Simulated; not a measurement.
The calculation used DFT PBE, scalar-relativistic, plane waves, PAW. All cells share a 420 eV cutoff and Γ-centred k meshes spaced about 0.3 Å⁻¹ or finer (0.25 for metals, 2π included). No spin polarisation.

Temperature and zero-point effects are left out.

Two relaxed structures of SiCl₅:

A.

```
CELL_PARAMETERS angstrom
7.40167 0.00000 0.00000
-3.70083 6.41003 0.00000
0.00000 0.00000 6.35200
ATOMIC_POSITIONS crystal
Si 0.00000 0.00000 0.34486
Cl 0.66667 0.33333 0.04540
Cl 0.00000 0.00000 0.02575
Cl 0.85050 0.14950 0.45478
Cl 0.85050 0.70100 0.45478
Cl 0.29900 0.14950 0.45478
```

B.

```
CELL_PARAMETERS angstrom
6.40076 0.00000 0.00000
0.00000 7.33617 0.00000
-1.36623 0.00000 7.20301
ATOMIC_POSITIONS crystal
Si 0.42080 0.00000 0.35409
Cl 0.09952 0.00000 0.31592
Cl 0.18039 0.00000 0.80975
Cl 0.54768 0.22752 0.48747
Cl 0.54768 0.77248 0.48747
Cl 0.50756 0.00000 0.09356
```

Question: Which would you expect to be lower, and how large is the difference?

Answer: B is lower, by 15 meV/atom. A has space group P3m1 (No. 156), 50.2 Å³/atom and no gap on its mesh; B has space group Pm (No. 6), 56.4 Å³/atom and no gap. In A, Si is surrounded by 4 Cl at 2.03–2.04 Å; Cl on a site of symmetry 3m has 3 Cl at 3.51 Å (long against covalent radii, as for large ions); Cl on a second site of symmetry 3m has 1 Si at 2.03 Å; 1 more site not described. In B, Si is surrounded by 4 Cl at 2.02–2.09 Å; around Cl on a site of symmetry m lies 1 Si at 2.02 Å; Cl on a second site of symmetry m is surrounded by 1 Cl at 2.66 Å; 2 more sites not described. Both come from trial cells of a structure search, whose lowest cell (P-3m1, 43.5 Å³/atom) lies 253 meV/atom below the lower of the two.

For metals, differences of a few meV/atom aren't resolved. Weakly bound directions are ill-defined at this level, which has no dispersion term (P3m1, Pm), and this can change margins and order among such cells. In P3m1, Pm an odd number of electrons in the primitive cell allows no gap without spin; a larger cell or a magnetic state could open one. A magnetic state wasn't ruled out in cells without spin, among them P3m1, Pm. Cells relaxed within their symmetry can be saddle points. Some candidate types were left out of the draw beforehand, so a known form may be missing.

Timing: 3 of the runs behind this (PBE cell relaxation; inputs of 6 to 12 atoms) needed 69 s to 1.8 min of wall time each, on one thread of AMD EPYC (Zen 3). Launch command: `dft run input.yaml --threads 1 --pin off --max-ram 2560MiB --backend cpu --events-out ev --progress --plain --runs-dir out`. The hosts were shared, so the times are rough. The program was a development build.
